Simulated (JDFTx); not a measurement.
MgSe: equation of state with PBE

Crystal: MgSe.

```
CELL_PARAMETERS angstrom
3.44798 0.00000 0.00000
0.00000 3.44798 0.00000
0.00000 0.00000 3.44798
ATOMIC_POSITIONS crystal
Mg 0.00000 0.00000 0.00000
Se 0.50000 0.50000 0.50000
```

The cell was built by a generator and needn't be a form met in nature.

```json
{"Program": "JDFTx 1.7.0 (patched build)", "Task": "equation of state", "Functional": "PBE", "Potentials or basis": "PseudoDojo-SR-PBE-0.5-standard with smoothed tails", "Cutoff": "1170 eV", "Density cutoff": "9361 eV", "k mesh": "8 × 8 × 8", "Occupations": "fermi-dirac, width 0.05 eV", "Spin": "no spin polarisation"}
```

* Equilibrium volume: 20.50 Å³/atom
* Bulk modulus: 57 GPa
* Pressure derivative of the bulk modulus: 3.7

Energy against volume, from the lowest point:
| volume (Å³/atom) | energy (meV/atom) |
| --- | --- |
| 19.266 | 14.62 |
| 19.676 | 6.31 |
| 20.086 | 1.57 |
| 20.496 | 0.00 |
| 20.906 | 1.34 |
| 21.316 | 5.34 |
| 21.726 | 11.76 |
